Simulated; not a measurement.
## HfBr3: single point with the program

System: HfBr3, a cell derived from the structure in space group 194 by a strain and random displacements, 8 atoms in the cell.

Input (lattice in Å, positions in fractions of it; a bare `kind: paw` takes the build's default datasets)
```yaml
crystal:
  lattice:
    - [0.069372, -0.01502, 3.263751]
    - [9.616883, -0.030349, 0.204487]
    - [-4.834724, 8.422443, -0.140587]
  atoms:
    - { symbol: Hf, position: [0.901984, 0.155496, 0.049497] }
    - { symbol: Hf, position: [0.404894, 0.831068, 0.398964] }
    - { symbol: Br, position: [0.403055, 0.923863, 0.941036] }
    - { symbol: Br, position: [0.404824, 0.284762, 0.932854] }
    - { symbol: Br, position: [0.396215, 0.28261, 0.293986] }
    - { symbol: Br, position: [0.87746, 0.060424, 0.502888] }
    - { symbol: Br, position: [0.915065, 0.702655, 0.504548] }
    - { symbol: Br, position: [0.910266, 0.709917, 0.154063] }
kpoints:
  mp_grid: { grid: [4, 1, 1] }
hamiltonian:
  xc: pbe
  pseudopotentials: { kind: paw }
scf:
  occupations: { method: fermi_dirac, width: 0.15 }
output:
  forces: true
  stress: true
```

Level of theory: development build, PBE, plane waves, PAW datasets (generated soft set 1).

Output, in brief

```
Plane-wave cutoff used : 420 eV
Pressure               : 6.97 GPa
Largest force          : 2.200 eV/Å on Br6
Smearing term TS       : 37.5 meV/atom
Valence electrons      : 94
Irreducible k-points   : 3
```

```
atom  Fx (eV/Å)  Fy (eV/Å)  Fz (eV/Å)
 Hf1      1.192      0.788     -0.222
 Hf2     -0.465     -1.424     -0.351
 Br3     -1.577     -0.948      0.494
 Br4      0.393     -0.353     -0.426
 Br5     -0.044      0.465      0.163
 Br6      1.872      1.143      0.168
 Br7     -1.358      0.895      0.333
 Br8     -0.014     -0.566     -0.160
```

Stress tensor in GPa, compression positive:
```
 6.39  0.91 -1.04
 0.91  3.94  0.61
-1.04  0.61 10.59
```

The stress includes the program's correction for the finite plane-wave basis.

The k-mesh is coarse, so these values belong to this mesh and can lie far from the converged ones.
